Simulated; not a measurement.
# Straining KMgF3 (Pm-3m): density functionals against G0W0, part 2 of 4

Aim: how the gap of KMgF3 (Pm-3m) follows strain, by a semilocal functional, a hybrid and G0W0.

A semilocal functional, HSE06 and G0W0, plane waves, PAW. Known limits of the many-body steps: not at the basis limit; coarse k mesh.

So far. Step 4 (Unstrained: G0W0): The gap on the mesh goes from 7.33 eV to 11.22 eV, a correction of +3.88 eV. Between the two edge states, bare exchange in place of the xc potential would open the gap by 12.59 eV, and correlation takes back 8.71 eV. Step 5 (Unstrained: HSE06): The gap stands +2.24 eV against PBE.

**7. Hydrostatic +4.0 %: PBE**

Level of this step: DFT, PBE, plane waves, PAW; PAW set soft_1.

Contents of input.yaml:

```yaml
crystal:
  lattice:
    - [4.145336, 0.0, 0.0]
    - [0.0, 4.145336, 0.0]
    - [0.0, 0.0, 4.145336]
  atoms:
    - { symbol: K, position: [0.5, 0.5, 0.5] }
    - { symbol: Mg, position: [0.0, 0.0, 0.0] }
    - { symbol: F, position: [0.5, 0.0, 0.0] }
    - { symbol: F, position: [0.0, 0.5, 0.0] }
    - { symbol: F, position: [0.0, 0.0, 0.5] }
kpoints:
  mp_grid: { grid: [6, 6, 6] }
  band_path:
    path: [[0.0, 0.0, 0.0], [0.0, 0.5, 0.0], [0.5, 0.5, 0.0], [0.5, 0.5, 0.5]]
    npoints: 1
hamiltonian:
  xc: pbe
  pseudopotentials: { kind: paw, paw: { folder: soft_1 } }
scf:
  occupations: { method: fermi_dirac, width: 0.02 }
  n_extra_bands: 5
output:
  eigenvalues: true
  forces: true
  stress: true
  write_density: true
  write_potential: true
  elf: true
  volumetric_format: npy
```

Started as:

```
> dft run input.yaml --threads 3 --pin off --max-ram 92160MiB --backend cuda --events-out ev --progress --plain --runs-dir out --devices 1 --max-vram 13GiB
```

Numbers of over 12 decimals in the logs are rounded to 6 here.

What it wrote:

```text
[...]
GPUs: using 1 of 1 available (devices: 1).
[...]
GPU FFT provider: cuFFT
GPU libraries: cuBLAS 13.8.2, cuFFT 12.4.0, cuSOLVER 12.3.4
Crystal: 5 atoms, lattice volume = 71.233 Å³
Basis set: ecut = 420 eV, 1357 PW (Γ), exchange–correlation on 60×60×60 points (8 copies of the dense FFT grid, shifted against one another)
[...]
k-point 0: bands = [... 16 lower, 1.2630, 1.4677, 1.4677, 1.4677, 8.2821, 11.6927, 11.6927, 13.6813, ... 1 higher]
  k-point 1: bands = [... 16 lower, 1.2169, 1.2490, 1.4269, 1.4269, 8.7259, 11.9017, 11.9025, 13.7635, ... 1 higher]
  k-point 2: bands = [... 16 lower, 1.1098, 1.1198, 1.3542, 1.3542, 9.8321, 12.0170, 12.3454, 13.9255, ... 1 higher]
  k-point 19: bands = [... 16 lower, 0.7684, 1.7820, 1.7820, 1.7820, 11.7767, 11.7767, 11.7767, 14.8153, ... 1 higher]
[key lines of the parts left out:]
SCF converged after 8 iterations
Free energy (F): -5894.686090 eV
Fermi energy:    5.057715 eV
P = ⅓ Tr σ = -3.7732 GPa (-37.732 kbar)
```

Run time: 12 s. Hardware: 1 × NVIDIA H100 80GB HBM3 (shared by 6 runs) with 3 threads of AMD EPYC 7R13 (Zen 3), shared host; peak memory 0.92 GiB.

Numbers from this step:

```yaml
pressure: -3.773 GPa
gap: 6.500 eV
valence_top_at: R
conduction_bottom_at: Γ
least_direct_gap: 6.814 eV
```

The gap is indirect, with the least direct gap 0.31 eV higher.

**8. Hydrostatic +4.0 %: G0W0**

This step: G0W0 on PBE, plane waves, PAW; PAW set soft_1.

input.yaml, the sections that differ from step 7:

```yaml
kpoints:
  mp_grid: { grid: [4, 4, 4] }
scf:
  occupations: { method: fixed }
gw:
  n_empty_bands: 238
  ecut_chi: 140
  qp_bands: [v2, c2]
  qp_kpoints: band_edges
  screening: { model: contour_deformation }
# crystal, hamiltonian: as in step 7
# output: removed
```

What it wrote:

```text
GPUs: using 1 of 1 available (devices: 1).
[...]
GPU FFT provider: cuFFT
GPU libraries: cuBLAS 13.8.2, cuFFT 12.4.0, cuSOLVER 12.3.4
Crystal: 5 atoms, lattice volume = 71.233 Å³
Basis set: ecut = 420 eV, 1357 PW (Γ)
Bands: 25, of which v1, the nominal top of the filled ones, is band 20 counted from 1 (19 counted from 0)
Symmetry: 48 space group operations
[...]
k-points: 10 of 64
[...]
1    22     12.0489    -5.5920    -3.3468   -10.8900  0.8844    14.0216    14.0001  root
[...]
9    19      1.7816   -31.8544     5.4732   -23.9422  0.8006    -0.7179    -0.6574  root
     9    20      1.7816   -31.8544     5.4732   -23.9422  0.8006    -0.7179    -0.6574  root
     9    21     11.7766    -5.7282    -3.4289   -11.1610  0.8855    13.8025    13.7805  root
     9    22     11.7766    -5.7282    -3.4289   -11.1610  0.8855    13.8025    13.7805  root
[key lines of the parts left out:]
SCF converged after 8 iterations
Free energy (F): -5894.685526 eV
Fermi energy:    1.781643 eV
```

The job ended after 22 s (1 × NVIDIA H100 80GB HBM3 (shared by 6 runs) with 3 threads; peak memory 1.2 GiB).

This step gave:

- bands summed: 258
- RPA ε∞ on this mesh (eigenvalues): 1.960, 1.960, 1.960
- plane waves in the screening matrix: 251
- G0W0 gap on the mesh: 10.30 eV
- k of the valence top: -0.5, -0.5, -0.5
- k of the conduction bottom: 0, 0, 0
- starting gap on the mesh: 6.500 eV
- least direct G0W0 gap on the computed points: 10.63 eV

The gap on the mesh goes from 6.50 eV to 10.30 eV, a correction of +3.80 eV. Between the two edge states, bare exchange in place of the xc potential would open the gap by 12.38 eV, and correlation takes back 8.58 eV.

**9. Hydrostatic +4.0 %: HSE06**

This step: DFT, HSE06, plane waves, PAW; PAW set soft_1.

Changes to input.yaml since step 8:

```diff
@@ -13,4 +13,7 @@
   mp_grid: { grid: [4, 4, 4] }
+  band_path:
+    path: [[0.0, 0.0, 0.0], [0.0, 0.5, 0.0], [0.5, 0.5, 0.0], [0.5, 0.5, 0.5]]
+    npoints: 1
 hamiltonian:
-  xc: pbe
+  xc: hse06
   pseudopotentials: { kind: paw, paw: { folder: soft_1 } }
@@ -18,7 +21,8 @@
   occupations: { method: fixed }
-gw:
-  n_empty_bands: 238
-  ecut_chi: 140
-  qp_bands: [v2, c2]
-  qp_kpoints: band_edges
-  screening: { model: contour_deformation }
+  n_extra_bands: 5
+output:
+  eigenvalues: true
+  write_density: true
+  write_potential: true
+  elf: true
+  volumetric_format: npy
```

What it wrote:

```text
[...]
GPUs: using 1 of 1 available (devices: 1).
[...]
GPU FFT provider: cuFFT
GPU libraries: cuBLAS 13.8.2, cuFFT 12.4.0, cuSOLVER 12.3.4
Crystal: 5 atoms, lattice volume = 71.233 Å³
Basis set: ecut = 420 eV, 1357 PW (Γ)
Bands: 25, of which v1, the nominal top of the filled ones, is band 20 counted from 1 (19 counted from 0)
Symmetry: 48 space group operations
[...]
k-points: 10 of 64
[...]
Fermi energy:    0.094357 eV
[...]
--- Band table (eV; the first three rows and the last of 10) ---
  k-point 0: bands = [... 16 lower, -0.4572, -0.1980, -0.1980, -0.1980, 8.7846, 12.2917, 12.2917, 14.4799, ... 1 higher]
  k-point 1: bands = [... 16 lower, -0.5527, -0.5479, -0.2851, -0.2851, 9.7409, 12.6679, 12.7498, 14.6780, ... 1 higher]
  k-point 2: bands = [... 16 lower, -0.6692, -0.6359, -0.3623, -0.3623, 11.7252, 11.7477, 13.2567, 14.8772, ... 1 higher]
  k-point 9: bands = [... 16 lower, -0.8774, 0.0944, 0.0944, 0.0944, 12.4429, 12.4429, 12.4429, 15.3825, ... 1 higher]
[key lines of the parts left out:]
Free energy (F): -5895.415967 eV
```

Run time: 18 s. Hardware: 1 × NVIDIA H100 80GB HBM3 (shared by 6 runs) with 3 threads; peak memory 1.1 GiB; 20 s of CPU time.

This step gave:

- gap: 8.690 eV
- valence top at: R
- conduction bottom at: Γ
- least direct gap: 8.983 eV

The gap stands +2.19 eV against PBE.

**10. Hydrostatic -0.5 %: relaxing the ions**

This step: DFT, PBE, plane waves, PAW; PAW set soft_1.

The cell differs from the one that the last finished run ended in (a 4.145 → 3.966 Å, b 4.145 → 3.966 Å, c 4.145 → 3.966 Å).

Contents of input.yaml:

```yaml
crystal:
  lattice:
    - [3.9659705, 0.0, 0.0]
    - [0.0, 3.9659705, 0.0]
    - [0.0, 0.0, 3.9659705]
  atoms:
    - { symbol: K, position: [0.5, 0.5, 0.5] }
    - { symbol: Mg, position: [0.0, 0.0, 0.0] }
    - { symbol: F, position: [0.5, 0.0, 0.0] }
    - { symbol: F, position: [0.0, 0.5, 0.0] }
    - { symbol: F, position: [0.0, 0.0, 0.5] }
kpoints:
  mp_grid: { grid: [6, 6, 6] }
hamiltonian:
  xc: pbe
  pseudopotentials: { kind: paw, paw: { folder: soft_1 } }
scf:
  occupations: { method: fermi_dirac, width: 0.02 }
relax:
  f_tol: 0.01
```

What it wrote:

```text
GPUs: using 1 of 1 available (devices: 1).
[...]
GPU FFT provider: cuFFT
GPU libraries: cuBLAS 13.8.2, cuFFT 12.4.0, cuSOLVER 12.3.4
Crystal: 5 atoms, lattice volume = 62.380 Å³
Basis set: ecut = 420 eV, 1213 PW (Γ), exchange–correlation on 54×54×54 points (8 copies of the dense FFT grid, shifted against one another)
Bands: 25, of which v1, the nominal top of the filled ones, is band 20 counted from 1 (19 counted from 0)
[...]
Internal energy: -5894.678325 eV  (E = F + TS)
E sigma→0 (E₀):  -5894.678325 eV
Fermi energy:    6.714878 eV
[...]
--- Relaxed structure (1 steps of the walk, 1 accepted, 0 SCFs on fresh bases) ---
  F+E_penalty+E_count = -5894.67832503 eV   max|allowed force component| = 1.597e-25 eV/Å
  atoms:
    - { symbol: K, position: [0.5, 0.5, 0.5] }
    - { symbol: Mg, position: [0.0, 0.0, 0.0] }
    - { symbol: F, position: [0.5, 0.0, 0.0] }
    - { symbol: F, position: [0.0, 0.5, 0.0] }
    - { symbol: F, position: [0.0, 0.0, 0.5] }
[key lines of the parts left out:]
SCF converged after 8 iterations
Free energy (F): -5894.678325 eV
```

Wall time 5 s (1 × NVIDIA H100 80GB HBM3 (shared by 6 runs) with 3 threads); peak memory 0.9 GiB.

The forces vanish from the start, and no atom moves.

**11. Hydrostatic -0.5 %: PBE**

Changes to input.yaml since step 10:

```diff
@@ -13,2 +13,5 @@
   mp_grid: { grid: [6, 6, 6] }
+  band_path:
+    path: [[0.0, 0.0, 0.0], [0.0, 0.5, 0.0], [0.5, 0.5, 0.0], [0.5, 0.5, 0.5]]
+    npoints: 1
 hamiltonian:
@@ -18,3 +21,6 @@
   occupations: { method: fermi_dirac, width: 0.02 }
-relax:
-  f_tol: 0.01
+  n_extra_bands: 5
+output:
+  eigenvalues: true
+  forces: true
+  stress: true
```

What it wrote:

```text
[...]
GPUs: using 1 of 1 available (devices: 1).
[...]
GPU FFT provider: cuFFT
GPU libraries: cuBLAS 13.8.2, cuFFT 12.4.0, cuSOLVER 12.3.4
Crystal: 5 atoms, lattice volume = 62.380 Å³
Basis set: ecut = 420 eV, 1213 PW (Γ), exchange–correlation on 54×54×54 points (8 copies of the dense FFT grid, shifted against one another)
[...]
k-point 0: bands = [... 16 lower, 2.3267, 2.6457, 2.6457, 2.6457, 10.4151, 13.0782, 13.0782, 15.2202, ... 1 higher]
  k-point 1: bands = [... 16 lower, 2.2695, 2.3837, 2.5908, 2.5908, 10.9009, 13.3248, 13.3741, 15.3443, ... 1 higher]
  k-point 2: bands = [... 16 lower, 2.1511, 2.1511, 2.4829, 2.4829, 12.0836, 13.8462, 13.8805, 15.6307, ... 1 higher]
  k-point 19: bands = [... 16 lower, 1.8469, 2.9659, 2.9659, 2.9659, 13.4877, 13.4877, 13.4877, 16.9971, ... 1 higher]
[key lines of the parts left out:]
SCF converged after 8 iterations
Free energy (F): -5894.678325 eV
Fermi energy:    6.714878 eV
P = ⅓ Tr σ = 5.1124 GPa (51.124 kbar)
```

Run time: 8.4 s. Hardware: 1 × NVIDIA H100 80GB HBM3 (shared by 6 runs) with 3 threads; peak memory 0.91 GiB; 6.5 s of CPU time.

This step gave:

| Property | Result |
| --- | --- |
| pressure | 5.112 GPa |
| gap | 7.449 eV |
| valence top at | R |
| conduction bottom at | Γ |
| least direct gap | 7.769 eV |

The gap is indirect, with the least direct gap 0.32 eV higher. The pressure of 5 GPa says that this functional would expand the cell; it is kept.

**12. Hydrostatic -0.5 %: G0W0**

This step: G0W0 on PBE, plane waves, PAW; PAW set soft_1.

input.yaml, the sections that differ from step 11:

```yaml
kpoints:
  mp_grid: { grid: [4, 4, 4] }
scf:
  occupations: { method: fixed }
gw:
  n_empty_bands: 238
  ecut_chi: 140
  qp_bands: [v2, c2]
  qp_kpoints: band_edges
  screening: { model: contour_deformation }
# crystal, hamiltonian: as in step 11
# output: removed
```

What it wrote:

```text
GPUs: using 1 of 1 available (devices: 1).
[...]
GPU FFT provider: cuFFT
GPU libraries: cuBLAS 13.8.2, cuFFT 12.4.0, cuSOLVER 12.3.4
Crystal: 5 atoms, lattice volume = 62.380 Å³
Basis set: ecut = 420 eV, 1213 PW (Γ)
Bands: 25, of which v1, the nominal top of the filled ones, is band 20 counted from 1 (19 counted from 0)
Symmetry: 48 space group operations
[...]
k-points: 10 of 64
[...]
1    22     13.5804    -5.9348    -3.5081   -11.5332  0.8861    15.6916    15.6707  root
[...]
9    19      2.9663   -32.0995     5.4117   -24.1861  0.8112     0.4119     0.4647  root
     9    20      2.9663   -32.0995     5.4117   -24.1861  0.8112     0.4119     0.4647  root
     9    21     13.4877    -6.2989    -3.6207   -11.9997  0.8870    15.5880    15.5678  root
     9    22     13.4877    -6.2989    -3.6207   -11.9997  0.8870    15.5880    15.5678  root
[key lines of the parts left out:]
SCF converged after 8 iterations
Free energy (F): -5894.678483 eV
Fermi energy:    2.966326 eV
```

Elapsed: 18 s, on 1 × NVIDIA H100 80GB HBM3 (shared by 6 runs) with 3 threads; peak memory 1.2 GiB; 22 s of CPU time.

Numbers from this step:

* bands summed: 258
* RPA ε∞ on this mesh (eigenvalues): 2.018, 2.018, 2.018
* plane waves in the screening matrix: 251
* G0W0 gap on the mesh: 11.34 eV
* k of the valence top: -0.5, -0.5, -0.5
* k of the conduction bottom: 0, 0, 0
* starting gap on the mesh: 7.449 eV
* least direct G0W0 gap on the computed points: 11.68 eV

The gap on the mesh goes from 7.45 eV to 11.34 eV, a correction of +3.89 eV. Between the two edge states, bare exchange in place of the xc potential would open the gap by 12.62 eV, and correlation takes back 8.73 eV.

**13. Hydrostatic -0.5 %: HSE06**

This step: DFT, HSE06, plane waves, PAW; PAW set soft_1.

Changes to input.yaml since step 12:

```diff
@@ -13,4 +13,7 @@
   mp_grid: { grid: [4, 4, 4] }
+  band_path:
+    path: [[0.0, 0.0, 0.0], [0.0, 0.5, 0.0], [0.5, 0.5, 0.0], [0.5, 0.5, 0.5]]
+    npoints: 1
 hamiltonian:
-  xc: pbe
+  xc: hse06
   pseudopotentials: { kind: paw, paw: { folder: soft_1 } }
@@ -18,7 +21,4 @@
   occupations: { method: fixed }
-gw:
-  n_empty_bands: 238
-  ecut_chi: 140
-  qp_bands: [v2, c2]
-  qp_kpoints: band_edges
-  screening: { model: contour_deformation }
+  n_extra_bands: 5
+output:
+  eigenvalues: true
```

What it wrote:

```text
[...]
GPUs: using 1 of 1 available (devices: 1).
[...]
GPU FFT provider: cuFFT
GPU libraries: cuBLAS 13.8.2, cuFFT 12.4.0, cuSOLVER 12.3.4
Crystal: 5 atoms, lattice volume = 62.380 Å³
Basis set: ecut = 420 eV, 1213 PW (Γ)
Bands: 25, of which v1, the nominal top of the filled ones, is band 20 counted from 1 (19 counted from 0)
Symmetry: 48 space group operations
[...]
k-points: 10 of 64
[...]
Fermi energy:    1.252436 eV
[...]
--- Band table (eV; the first three rows and the last of 10) ---
  k-point 0: bands = [... 16 lower, 0.5728, 0.9486, 0.9486, 0.9486, 10.9497, 13.6966, 13.6966, 16.0403, ... 1 higher]
  k-point 1: bands = [... 16 lower, 0.4585, 0.4585, 0.8305, 0.8305, 11.9946, 14.2339, 14.3158, 16.3378, ... 1 higher]
  k-point 2: bands = [... 16 lower, 0.3392, 0.3392, 0.7120, 0.7120, 13.7935, 14.2788, 14.8252, 16.7179, ... 1 higher]
  k-point 9: bands = [... 16 lower, 0.1453, 1.2524, 1.2524, 1.2524, 14.1942, 14.1942, 14.1942, 17.7254, ... 1 higher]
[key lines of the parts left out:]
Free energy (F): -5895.541651 eV
```

It took 19 s on 1 × NVIDIA H100 80GB HBM3 (shared by 6 runs) with 3 threads; peak memory 1.1 GiB; 18 s of CPU time.

Numbers from this step:

```
gap                  : 9.697 eV
valence top at       : R
conduction bottom at : Γ
least direct gap     : 10.00 eV
```

The gap stands +2.25 eV against PBE.

**14. Uniaxial along z +4.0 %: relaxing the ions**

This step: DFT, PBE, plane waves, PAW; PAW set soft_1.

The cell differs from the one that the last finished run ended in (a 3.966 → 3.986 Å, b 3.966 → 3.986 Å, c 3.966 → 4.145 Å).

Contents of input.yaml:

```yaml
crystal:
  lattice:
    - [3.9859, 0.0, 0.0]
    - [0.0, 3.9859, 0.0]
    - [0.0, 0.0, 4.145336]
  atoms:
    - { symbol: K, position: [0.5, 0.5, 0.5] }
    - { symbol: Mg, position: [0.0, 0.0, 0.0] }
    - { symbol: F, position: [0.5, 0.0, 0.0] }
    - { symbol: F, position: [0.0, 0.5, 0.0] }
    - { symbol: F, position: [0.0, 0.0, 0.5] }
kpoints:
  mp_grid: { grid: [6, 6, 6] }
hamiltonian:
  xc: pbe
  pseudopotentials: { kind: paw, paw: { folder: soft_1 } }
scf:
  occupations: { method: fermi_dirac, width: 0.02 }
relax:
  f_tol: 0.01
```

What it wrote:

```text
GPUs: using 1 of 1 available (devices: 1).
[...]
GPU FFT provider: cuFFT
GPU libraries: cuBLAS 13.8.2, cuFFT 12.4.0, cuSOLVER 12.3.4
Crystal: 5 atoms, lattice volume = 65.859 Å³
Basis set: ecut = 420 eV, 1301 PW (Γ), exchange–correlation on 54×54×60 points (8 copies of the dense FFT grid, shifted against one another)
Bands: 25, of which v1, the nominal top of the filled ones, is band 20 counted from 1 (19 counted from 0)
[...]
E sigma→0 (E₀):  -5894.722993 eV
Fermi energy:    6.006812 eV
[...]
--- Relaxed structure (1 steps of the walk, 1 accepted, 0 SCFs on fresh bases) ---
  F+E_penalty+E_count = -5894.72299298 eV   max|allowed force component| = 1.493e-25 eV/Å
  atoms:
    - { symbol: K, position: [0.500000, 0.500000, 0.500000] }
    - { symbol: Mg, position: [0.0, 0.0, 0.0] }
    - { symbol: F, position: [0.500000, 0.0, 0.0] }
    - { symbol: F, position: [0.0, 0.500000, 0.0] }
    - { symbol: F, position: [0.0, 0.0, 0.500000] }
[key lines of the parts left out:]
SCF converged after 9 iterations
Free energy (F): -5894.722993 eV
```

Wall time 7.4 s (1 × NVIDIA H100 80GB HBM3 (shared by 6 runs) with 3 threads); peak memory 0.9 GiB.

The forces vanish from the start, and no atom moves.

**15. Uniaxial along z +4.0 %: PBE**

Changes to input.yaml since step 14:

```diff
@@ -13,2 +13,5 @@
   mp_grid: { grid: [6, 6, 6] }
+  band_path:
+    path: [[0.0, 0.0, 0.0], [0.0, 0.5, 0.0], [0.5, 0.5, 0.0], [0.5, 0.5, 0.5]]
+    npoints: 1
 hamiltonian:
@@ -18,3 +21,6 @@
   occupations: { method: fermi_dirac, width: 0.02 }
-relax:
-  f_tol: 0.01
+  n_extra_bands: 5
+output:
+  eigenvalues: true
+  forces: true
+  stress: true
```

What it wrote:

```text
[...]
GPUs: using 1 of 1 available (devices: 1).
[...]
GPU FFT provider: cuFFT
GPU libraries: cuBLAS 13.8.2, cuFFT 12.4.0, cuSOLVER 12.3.4
Crystal: 5 atoms, lattice volume = 65.859 Å³
Basis set: ecut = 420 eV, 1301 PW (Γ), exchange–correlation on 54×54×60 points (8 copies of the dense FFT grid, shifted against one another)
[...]
k-point 0: bands = [... 16 lower, 1.9006, 2.1433, 2.1459, 2.1459, 9.4999, 12.4159, 12.5782, 14.4961, ... 1 higher]
  k-point 1: bands = [... 16 lower, 1.8687, 1.9003, 2.0971, 2.0971, 9.9519, 12.6236, 12.8001, 14.6341, ... 1 higher]
  k-point 2: bands = [... 16 lower, 1.8047, 1.8047, 1.9990, 1.9990, 11.0705, 13.0566, 13.0639, 14.9190, ... 1 higher]
  k-point 39: bands = [... 16 lower, 1.4469, 2.4507, 2.4507, 2.4768, 12.7549, 12.7642, 12.7642, 15.8721, ... 1 higher]
[key lines of the parts left out:]
SCF converged after 9 iterations
Free energy (F): -5894.722993 eV
Fermi energy:    6.006812 eV
P = ⅓ Tr σ = 1.0068 GPa (10.068 kbar)
```

Elapsed: 9.8 s, on 1 × NVIDIA H100 80GB HBM3 (shared by 6 runs) with 3 threads; peak memory 0.91 GiB.

Numbers from this step:

- pressure: 1.007 GPa
- gap: 7.023 eV
- valence top at: R
- conduction bottom at: Γ
- least direct gap: 7.354 eV

The gap is indirect, with the least direct gap 0.33 eV higher.

(Continued in part 3 of 4.)

[Paths, hosts, dates, memory and timing lines, banners, echoed tables and standing remarks are left out of the program output.]

[Logs are printed without paths, hosts, clocks, repeated set-up lines and the standing remarks that a program may print on its own settings, such as how far it seeks lower states.]

[Runs of the session that timed out or met a known fault of the program may be left out.]

[Cells called generated may have been cut or substituted from an entry of the Crystallography Open Database or the Materials Project.]

[Hosts, paths, dates, database ids (printed as entryN), source tags and the programs' standing remarks are cut or masked in the printed files.]
